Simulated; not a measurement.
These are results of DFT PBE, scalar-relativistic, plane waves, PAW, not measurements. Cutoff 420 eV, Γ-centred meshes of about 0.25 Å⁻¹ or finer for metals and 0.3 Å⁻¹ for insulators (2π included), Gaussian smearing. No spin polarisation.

These are static total energies at zero pressure.

Two forms of Ta4Ge3 were relaxed alike.

A.

```
Ta Ge
1.0
    -3.92441    3.92441    3.92441
     3.92441   -3.92441    3.92441
     3.92441    3.92441   -3.92441
Ta Ge
8 6
Direct
  0.84053 0.50000 0.00000
  0.50000 0.00000 0.34053
  0.50000 0.00000 0.84053
  0.00000 0.34053 0.50000
  0.65947 0.65947 0.65947
  0.00000 0.84053 0.50000
  0.34053 0.50000 0.00000
  0.15947 0.15947 0.15947
  0.12500 0.75000 0.87500
  0.87500 0.12500 0.75000
  0.75000 0.87500 0.12500
  0.25000 0.62500 0.37500
  0.62500 0.37500 0.25000
  0.37500 0.25000 0.62500
```

B.

```
Ta Ge
1.0
     7.48429    0.00000    0.00000
    -3.74214    6.48158    0.00000
     0.00000    0.00000    5.18609
Ta Ge
8 6
Direct
  0.75941 0.77299 0.25000
  0.01358 0.24059 0.25000
  0.22701 0.98642 0.25000
  0.33333 0.66667 0.00000
  0.33333 0.66667 0.50000
  0.22701 0.24059 0.75000
  0.75941 0.98642 0.75000
  0.01358 0.77299 0.75000
  0.96495 0.57330 0.25000
  0.42669 0.39165 0.25000
  0.60835 0.03505 0.25000
  0.42669 0.03505 0.75000
  0.60835 0.57330 0.75000
  0.96495 0.39165 0.75000
```

Question: Which would you expect to be lower, and how large is the difference?

Answer: A is lower, by 39 meV/atom. A has space group I-43d (No. 220), 17.3 Å³/atom and no gap on its mesh; B has space group P-6c2 (No. 188), 18.0 Å³/atom and no gap. Counting Ge atoms around Ta (those within 1.25 times the shortest such distance or 1.15 times the sum of covalent radii; a slash parts the counts of unlike sites), A has Ta 6 and B has Ta 5/6. The denser one is the lower, and pressure would at first widen the difference. In A, Ta has 6 Ge at 2.69–2.75 Å and 3 Ta at 2.95 Å; around Ge lie 8 Ta at 2.69–2.75 Å. In B, Ta on a site of symmetry m is surrounded by 3 Ge at 2.63–2.71 Å, 2 Ge at 2.92 Å and 8 Ta at 3.03–3.22 Å; Ta on a site of symmetry 32 has 2 Ta at 2.59 Å, 6 Ge at 2.80 Å and 6 Ta at 3.15 Å; Ge has 7 Ta at 2.63–2.92 Å and 2 Ge at 2.93 Å. Both come from trial cells of a structure search.

Spin–orbit coupling, which can matter for Ta, is left out. With atoms moved at random, A came back, yet its phonons dip to 7i cm⁻¹, so its stability is open. Other cells relaxed within their symmetry can be saddle points.

Wall-clock times, where recorded: PBE cell relaxation (2 runs, 14 atoms), 3.5 to 7.8 min each on one thread; PBE phonon run, 20 min on 3 threads. They ran on Intel Xeon at 2.7 GHz. Launch command of the longest: `dft run input.yaml --threads 3 --pin off --max-ram 7680MiB --backend cpu --events-out ev --progress --plain --runs-dir out`. This isn't a like-for-like benchmark. The hosts were shared with other jobs. The program was a development build.
